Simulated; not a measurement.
Below is a relaxed structure of BeH2. The cell was found from a structure generator's guess, not taken from experiment.

Theory: DFT PBE, scalar-relativistic, plane waves, PAW. Cutoff 420 eV, Γ-centred mesh, Gaussian smearing, no spin polarisation.

```
CELL_PARAMETERS angstrom
13.74272 0.00000 0.00000
0.00000 3.60545 2.02491
0.00000 -3.60545 2.02491
ATOMIC_POSITIONS crystal
Be 0.65582 0.68484 0.31226
Be 0.15582 0.31226 0.68484
Be 0.90684 0.00856 0.98565
Be 0.40684 0.98565 0.00856
Be 0.84418 0.68484 0.31226
Be 0.34418 0.31226 0.68484
Be 0.09316 0.98565 0.00856
Be 0.59316 0.00856 0.98565
H 0.75000 0.85127 0.44527
H 0.62574 0.67568 0.97581
H 0.65995 0.30200 0.22207
H 0.58740 0.91908 0.60156
H 0.25000 0.44527 0.85127
H 0.15995 0.22207 0.30200
H 0.08740 0.60156 0.91908
H 0.12574 0.97581 0.67568
H 0.91260 0.91908 0.60156
H 0.84005 0.30200 0.22207
H 0.87426 0.67568 0.97581
H 0.00000 0.15130 0.15130
H 0.37426 0.97581 0.67568
H 0.41260 0.60156 0.91908
H 0.34005 0.22207 0.30200
H 0.50000 0.15130 0.15130
```

Formation energies are uncorrected and refer to the elements' standard structures at the same level (H₂ as a molecule).

(1) Find its symmetry and describe it.

(2) What is its formation energy per atom?

(3) Is it a metal?

Answers

(1) Ama2 (No. 40). Conventional cell: a = 13.743 Å, b = 7.211 Å, c = 4.050 Å. Be on its first site has 4 H at 1.43 Å; around Be on its second site lie 4 H at 1.43 Å; around H on a site of symmetry m lie 2 Be at 1.43 Å; H on a site of symmetry 1 has 2 Be at 1.43 Å; 3 more sites not described.

(2) −0.047 eV/atom. A negative formation energy is needed for stability but isn't enough: competing phases decide.

(3) No, the gap on the 6×6×2 mesh is 5.16 eV.

The last run used a 6×6×2 mesh (in the run's order of axes) for its 24-atom cell and Gaussian smearing of 0.02 eV. The end has Cc (No. 9) at a tolerance of 0.01 Å; the cell shown is made exact in the group found at 0.02 Å. Kohn–Sham gaps at this level usually fall short of measured ones. With hydrogen, zero-point motion can shift formation energies by some tens of meV/atom. This cell was reached by moving the atoms of another relaxed cell at random and relaxing again, last within the group found; it had no such test of its own.

Wall-clock times with 24 atoms in the input, where recorded: PBE single point, 8.5 s; PBE cell relaxation, 45 s. They ran on one thread of AMD EPYC 7R43 (Zen 3). Launch command: `dft run input.yaml --threads 1 --pin off --max-ram 2560MiB --backend cpu --events-out ev --progress --plain --runs-dir out`. This isn't a like-for-like benchmark. The hosts were shared with other jobs. The program was a development build.
